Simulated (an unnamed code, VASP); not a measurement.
## GeBr2 (1T-GeBr2, 1 layer): VASP beside the unnamed code

Aim: how closely do two programs agree when they are given the same cell, functional and k mesh? Of the first pair: The structure shown is the start of the unnamed-code relaxation below; VASP solves that cell, so the two are compared at the walk's first step.

Program: the unnamed code. Level of theory: plane waves, with VASP 6.6.1 beside it; PBE. Results are calculated unless marked as measured.

**1. The starting structure**

The cell holds 3 atoms: 2 Br and 1 Ge. Its edges and angles: a = 3.289 Å, b = 3.289 Å, c = 24.803 Å, α = 90.0°, β = 90.0°, γ = 120.0°. Vacuum lies along c.

**2. The unnamed code: relaxation, PBE**

The unnamed code runs on its default PAW (the set named soft_2) files.

The two programs are compared at the cell with which this relaxation starts, whose forces are those of its first step.

Input file input.yaml:

```yaml
crystal:
  lattice:
    - [3.28874, 0.0, 0.0]
    - [-1.64437, 2.8481323864, 0.0]
    - [0.0, 0.0, 24.8030909635]
  atoms:
    - { symbol: Br, position: [0.6666666667, 0.3333333333, 0.4434931121] }
    - { symbol: Ge, position: [0.0, 0.0, 0.5] }
    - { symbol: Br, position: [0.3333333333, 0.6666666667, 0.5565068879] }
kpoints:
  mp_grid: { grid: [12, 12, 1] }
hamiltonian:
  xc: pbe
scf:
  occupations: { method: fermi_dirac, width: 0.05 }
  convergence: { dr2_threshold: 1.0e-08 }
efield:
  axis: 3
  dipole_correction: true
  ramp_position: 0.97
  ramp_width: 0.04
relax:
  f_tol: 0.01
  cell: { fix: [c, alpha, beta] }
output:
  write_potential: true
  write_density: true
  volumetric_format: npy
```

Launch:

```bash
$ dft run input.yaml --threads 4 --pin off --max-ram 8192MiB --backend cpu --events-out ev --progress --plain --runs-dir out
```

Numbers of over 12 decimals in the logs are rounded to 6 here.

The program printed:

```text
Warning: relax.cell: scf.convergence.dr2_threshold = 1e-8 eV is looser than the 3e-10 eV advised for a relaxation that steers and ends on the stress (1e-10 eV for each atom of the cell: 3). What an SCF threshold leaves in a stress goes as its square root, and in the free energy as the threshold itself, and one threshold admits the most on a small cell: [figures from the program's tests cut] Set scf.convergence.dr2_threshold to 3e-10 eV or tighter. The threshold is an SCF's pass mark: one that does not reach it within its budget of iterations ends unconverged, or closes short of it on a stop that the run arms, and scf.convergence.dr2_threshold's page says what that costs each kind of run
Engine: dft, x86_64-unknown-linux-gnu
Pseudopotentials: kind: paw
Pseudopotential: Br, paw, valence charge 7, recommended cutoff 420 eV (normal), Br.paw
Pseudopotential: Ge, paw, valence charge 14, recommended cutoff 420 eV (normal), Ge.paw
Functional definition: PBE
  parameter kappa = 0.804
  parameter beta = 0.066725
  exchange = pbe_x(kappa = kappa, mu = beta*pi^2/3)
  correlation = pbe_c(beta = beta)
Crystal: 3 atoms, lattice volume = 232.325 Å³
Basis set: ecut = 420 eV, 4643 PW (Γ), exchange–correlation on 48×48×360 points (8 copies of the dense FFT grid, shifted against one another)
Bands: 18, of which v1, the nominal top of the filled ones, is band 14 counted from 1 (13 counted from 0)
Symmetry: 6 space group operations
k-points: 19 of 144 (time reversal used)
Non-local potential: Br, projectors of the file, l = 0: 2, l = 1: 2, l = 2: 2
Non-local potential: Ge, projectors of the file, l = 0: 2, l = 1: 2, l = 2: 3, l = 3: 1
PAW form: soft (Blöchl's): semilocal exchange-correlation on the pseudo side does not see the compensation charge
PAW one-centre angular grid: Br, 110 points (default); XC on 64 Gauss nodes
PAW one-centre angular grid: Ge, 590 points (default); XC on 64 Gauss nodes
Initial density: superposition of atomic densities (neutral atoms: chi_scale 0, normalization atom), corrected by the library's trained network
Initial wavefunctions: pseudopotential atomic-orbital guess
Functional: x = pbe(κ = 0.804, μ = 0.219515), c = pbe(β = 0.066725)
SCF iter   1: F=—  HF=-9858.416729 eV  |F-HF|=—  |Δ(HF+E_count)|=         —  Δρ=1.99e-3  dr2=1.47e-2  ethr=1.77e-3  p=0.000 e·Å  D=6.30e-6 V/Å  ΔV_dip=-0.00 eV  dr2_dipole=3.84e-9  V_vac-E_F(+/−)=2.20/2.20 eV  ⟨swp⟩=11.7  Hψ=2662  notcnv=0
efield: sawtooth ramp at fractional position 0.9700 (set: `efield.ramp_position`, or a place that a band, a saddle search or an elastic batch's reference lends), width 0.0400; the density the first Hamiltonian is built on has a dipole p = 0.000 e·Å; the dipole correction subtracts the counter field D = 6.30e-6 V/Å, which shifts the + side's vacuum level by -0.00 eV against the − side's; the planar-averaged density in the ramp window peaks in size at 1.0e-5 e/Å³
preconditioner: auto → none  [insulator: Δε(μ)=1.073 eV  Ē_g=11.871 eV  σ=0.050 eV  W_gap=1.00  n_scr=14 (ndim 8)  ℏωp=10.2 eV  f_vac=0.733  D(μ)=0.00/eV (n_scr^D=0)  ε∞_Penn≈1.7]
SCF iter   2: F=—  HF=-9858.418058 eV  |F-HF|=—  |Δ(HF+E_count)|=   1.33e-3  Δρ=1.17e-3  dr2=4.60e-3  ethr=5.26e-5  p=0.000 e·Å  D=4.50e-5 V/Å  ΔV_dip=-0.00 eV  dr2_dipole=1.09e-7  V_vac-E_F(+/−)=2.46/2.46 eV  ⟨swp⟩=2.9  Hψ=901  notcnv=0
SCF iter   3: F=—  HF=-9858.418375 eV  |F-HF|=—  |Δ(HF+E_count)|=   3.17e-4  Δρ=6.03e-4  dr2=1.47e-3  ethr=1.64e-5  p=-0.000 e·Å  D=-1.26e-4 V/Å  ΔV_dip=0.00 eV  dr2_dipole=1.22e-6  V_vac-E_F(+/−)=2.39/2.39 eV  ⟨swp⟩=2.5  Hψ=550  notcnv=0
SCF iter   4: F=—  HF=-9858.418837 eV  |F-HF|=—  |Δ(HF+E_count)|=   4.62e-4  Δρ=2.33e-4  dr2=1.94e-4  ethr=5.26e-6  p=0.001 e·Å  D=4.58e-4 V/Å  ΔV_dip=-0.01 eV  dr2_dipole=1.39e-5  V_vac-E_F(+/−)=2.45/2.46 eV  ⟨swp⟩=3.4  Hψ=747  notcnv=0
SCF iter   5: F=—  HF=-9858.419150 eV  |F-HF|=—  |Δ(HF+E_count)|=   3.13e-4  Δρ=1.88e-4  dr2=9.30e-4  ethr=6.94e-7  p=-0.002 e·Å  D=-1.67e-3 V/Å  ΔV_dip=0.04 eV  dr2_dipole=1.92e-4  V_vac-E_F(+/−)=2.50/2.46 eV  ⟨swp⟩=3.6  Hψ=815  notcnv=0  recentre
SCF iter   6: F=—  HF=-9858.419057 eV  |F-HF|=—  |Δ(HF+E_count)|=   9.30e-5  Δρ=6.40e-5  dr2=2.00e-5  ethr=6.94e-7  p=0.000 e·Å  D=1.88e-4 V/Å  ΔV_dip=-0.00 eV  dr2_dipole=2.15e-6  V_vac-E_F(+/−)=2.48/2.48 eV  ⟨swp⟩=2.1  Hψ=442  notcnv=0
SCF iter   7: F=—  HF=-9858.419072 eV  |F-HF|=—  |Δ(HF+E_count)|=   1.44e-5  Δρ=1.78e-5  dr2=2.44e-6  ethr=7.15e-8  p=0.000 e·Å  D=1.74e-5 V/Å  ΔV_dip=-0.00 eV  dr2_dipole=1.95e-8  V_vac-E_F(+/−)=2.49/2.49 eV  ⟨swp⟩=2.2  Hψ=611  notcnv=0
[...]
Basis set: ecut = 420 eV, 6935 PW (Γ), exchange–correlation on 60×60×360 points (8 copies of the dense FFT grid, shifted against one another)
iter 1 solved again at ethr=1.01e-6 eV; its pass at ethr=3.10e-3 eV (dr2=2.82e-4 eV) is discarded
SCF iter   1: F=—  HF=-9863.063132 eV  |F-HF|=—  |Δ(HF+E_count)|=         —  Δρ=5.19e-4  dr2=2.90e-5  ethr=1.01e-6  p=0.000 e·Å  D=5.87e-6 V/Å  ΔV_dip=-0.00 eV  dr2_dipole=8.21e-11  V_vac-E_F(+/−)=5.36/5.36 eV  ⟨swp⟩=3.1  Hψ=3223  notcnv=0
efield: sawtooth ramp at fractional position 0.9700 (set: `efield.ramp_position`, or a place that a band, a saddle search or an elastic batch's reference lends), width 0.0400; the density the first Hamiltonian is built on has a dipole p = 0.000 e·Å; the dipole correction subtracts the counter field D = 5.87e-6 V/Å, which shifts the + side's vacuum level by -0.00 eV against the − side's; the planar-averaged density in the ramp window peaks in size at 6.6e-6 e/Å³
preconditioner: auto → Resta (q_TF=auto, 1.786 Å⁻¹)  ε∞=1.7  [insulator: Δε(μ)=2.349 eV  Ē_g=9.705 eV  σ=0.050 eV  W_gap=1.00  n_scr=20 (ndim 8)  ℏωp=8.3 eV  f_vac=0.723  D(μ)=0.00/eV (n_scr^D=0)  ε∞_Penn≈1.7  vacuum switching on, ρ_ref=6.8e-3 e/Å³]
SCF iter   2: F=—  HF=-9863.080467 eV  |F-HF|=—  |Δ(HF+E_count)|=   1.73e-2  Δρ=2.60e-4  dr2=9.72e-6  ethr=1.03e-7  p=0.000 e·Å  D=3.18e-6 V/Å  ΔV_dip=-0.00 eV  dr2_dipole=1.63e-10  V_vac-E_F(+/−)=5.36/5.36 eV  ⟨swp⟩=2.4  Hψ=607  notcnv=0
SCF iter   3: F=—  HF=-9863.086505 eV  |F-HF|=—  |Δ(HF+E_count)|=   6.04e-3  Δρ=1.15e-4  dr2=1.49e-6  ethr=3.47e-8  p=0.000 e·Å  D=7.34e-6 V/Å  ΔV_dip=-0.00 eV  dr2_dipole=4.24e-10  V_vac-E_F(+/−)=5.36/5.36 eV  ⟨swp⟩=2.1  Hψ=539  notcnv=0
SCF iter   4: F=—  HF=-9863.088164 eV  |F-HF|=—  |Δ(HF+E_count)|=   1.66e-3  Δρ=4.08e-5  dr2=1.98e-7  ethr=5.34e-9  p=-0.000 e·Å  D=-2.83e-6 V/Å  ΔV_dip=0.00 eV  dr2_dipole=3.80e-9  V_vac-E_F(+/−)=5.36/5.36 eV  ⟨swp⟩=2.5  Hψ=607  notcnv=0
SCF iter   5: F=—  HF=-9863.088488 eV  |F-HF|=—  |Δ(HF+E_count)|=   3.24e-4  Δρ=9.47e-6  dr2=2.16e-7  ethr=7.05e-10  p=0.000 e·Å  D=2.93e-5 V/Å  ΔV_dip=-0.00 eV  dr2_dipole=3.94e-8  V_vac-E_F(+/−)=5.36/5.36 eV  ⟨swp⟩=2.3  Hψ=642  notcnv=0
SCF iter   6: F=—  HF=-9863.088519 eV  |F-HF|=—  |Δ(HF+E_count)|=   3.12e-5  Δρ=1.73e-6  dr2=1.76e-8  ethr=7.05e-10  p=0.000 e·Å  D=1.56e-7 V/Å  ΔV_dip=-0.00 eV  dr2_dipole=1.35e-9  V_vac-E_F(+/−)=5.36/5.36 eV  ⟨swp⟩=2.0  Hψ=436  notcnv=0
SCF iter   7: F=-9863.088521 eV  HF=-9863.088521 eV  |F-HF|=1.33e-7  |Δ(HF+E_count)|=   1.83e-6  Δρ=5.42e-7  dr2=3.32e-9  ethr=3.57e-11  p=0.000 e·Å  D=4.37e-6 V/Å  ΔV_dip=-0.00 eV  dr2_dipole=1.50e-11  V_vac-E_F(+/−)=5.36/5.36 eV  ⟨swp⟩=13.1  Hψ=2491  notcnv=0
SCF 11 converged in 7 iterations: F = -9863.088521 eV  dr2 = 3.32e-9
relax step  11: F+E_penalty+E_count = -9863.08852128 eV  Δ(F+E_penalty+E_count) = -5.472e-4 eV  max|allowed force component| = 4.299e-3 eV/Å  Δτ_max = 0.0000 Å  P = -0.012 GPa  Ω = 356.236 Å³  fix = [c, alpha, beta]  reactions: c -0.006 GPa  stress off target by 1.55e-2 GPa on what of the cell is left free  SCF on the basis re-selected at this cell (its energy is not comparable with the rows above)  (7 SCF iters)
basis re-selected at this cell: Δ(F+E_penalty+E_count) = -5.472e-4 eV, ΔP = -0.004 GPa vs the last step (what re-selecting the basis moved, of the pressure what is left beyond the Pulay correction that the steps carried, after the strain that the cell walked since its last selection, with what the two solves' SCF thresholds leave and, on support functions, any second-order correction that the steps lacked; it is no measure of the basis error at this ecutwfc). The dense FFT grid was sized anew with the basis: this SCF ran on 30×30×180 points, the steps before it on 27×27×180, so part of this shift can come from that change (see relax.cell in the input reference). [rest of the remark cut]
WARN: The input density's exchange-correlation potential varies sharply where the density is thin. Do not read a vacuum level from v_tot or v_xc, or from such a field of the output density. On a cell that repeats whose density bears no net charge and no dipole along the vacuum's axis use v_es (v_loc + v_h of the components); under efield.dipole_correction with no amplitude use v_es + v_field, which holds any external [...]
SCF converged after 7 iterations
Free energy (F): -9863.088521 eV
Harris-Foulkes:  -9863.088521 eV  (|F-HF|=1.33e-7)
Internal energy: -9863.088521 eV  (E = F + TS)
E sigma→0 (E₀):  -9863.088521 eV
Fermi energy:    -2.883486 eV
Dipole field:    D = 0.000008 V/Å  (p = 0.000016 e·Å, saw-weighted, corrected)
Work function:   Φ+ = 5.3578 eV   Φ− = 5.3580 eV
Levels:          The Fermi level and band energies are counted from a zero that moves with the ramp; work functions are not
--- Per-component energies (eV) ---
  E_band       = -445.708901
  E_kinetic    = 372.587643
  E_local      = -16966.707068  (includes V_loc(G=0)·N_el)
  E_nonlocal   = 551.948114
  E_hartree    = 8093.347809
  E_xc         = -602.321026
  E_vxc        = -268.416827  (∫ρ·V_xc dr)
  E_paw        = -6505.505164  (= ΣΔE_a)
  E_vpaw       = -321.822720  (= ΣTr[D̂ρ^β])
  E_aug_tail   = 0.000247  (compensation charges beyond the density's cutoff)
  E_efield     = 0.000000  (sawtooth field / dipole correction)
  E_vefield    = -0.000057  (∫n·V_field dr)
  E_ewald      = 5193.560924
  E_smearing   = -0.000000  (= −TS)
  E_closure    = -0.000000  (closes the sum)
  Σ components = -9863.088521   (vs F -9863.088521, Δ=0.00e0)
--- Forces (eV/Å), atoms counted from 1 ---
  atom   1  Br     0.00000000    -0.00000000     0.00429889
  atom   2  Ge     0.00000000    -0.00000000    -0.00005870
  atom   3  Br    -0.00000000     0.00000000    -0.00423957
  max |Σ_I F_I| component: 6.09e-7 eV/Å
--- Stress (GPa, compression-positive) ---
       -0.015537       0.000000      -0.000000
        0.000000      -0.015537       0.000000
       -0.000000       0.000000      -0.006186
  P = ⅓ Tr σ = -0.0124 GPa (-0.124 kbar)
--- Band table (eV; the first three rows and the last of 19) ---
  k-point 0: bands = [... 10 lower, -5.4666, -5.3296, -5.3296, -4.6542, -1.7945, -0.5891, -0.5891, 1.9302]
  k-point 1: bands = [... 10 lower, -5.6119, -5.4868, -5.2644, -4.4115, -1.5492, -0.6459, -0.5123, 2.0656]
  k-point 2: bands = [... 10 lower, -5.8666, -5.5723, -5.2409, -4.1868, -1.1878, -0.4936, -0.3213, 2.2884]
  k-point 18: bands = [... 10 lower, -7.0218, -5.5854, -5.5854, -4.1891, 0.0634, 0.0634, 0.5813, 4.1160]
--- Relaxed structure (9 steps of the walk, 9 accepted, 2 SCFs on fresh bases) ---
  F+E_penalty+E_count = -9863.08852128 eV   max|allowed force component| = 4.299e-3 eV/Å   (the final SCF, on the basis selected at the relaxed cell)
  cell:  # Å, volume = 356.2361 Å³
    - [4.072403, 0, 0]
    - [-2.036201, 3.526804, 0]
    - [0, 0, 24.8030909635]
  atoms:
    - { symbol: Br, position: [0.666667, 0.333333, 0.435274] }
    - { symbol: Ge, position: [0, 0, 0.500000] }
    - { symbol: Br, position: [0.333333, 0.666667, 0.564726] }
```

Wall time 15 s (4 threads of Intel Xeon 6975P-C (Granite Rapids), shared host); peak memory 0.71 GiB.

The column dr2 measures how far the density is from self-consistency, as an energy; F and HF (Harris–Foulkes) agree once it is small.

[end of part 1 of 2]

[Lines on the potential files, build, host, timing and source positions are cut from VASP's logs without a mark.]

[Logs are printed without paths, hosts, clocks, repeated set-up lines and the standing remarks that a program may print on its own settings, such as how far it seeks lower states.]

[Hosts, paths, dates, database ids (printed as entryN), source tags and the programs' standing remarks are cut or masked in the printed files.]

[VASP runs that did not converge can be left out without a line of their own.]
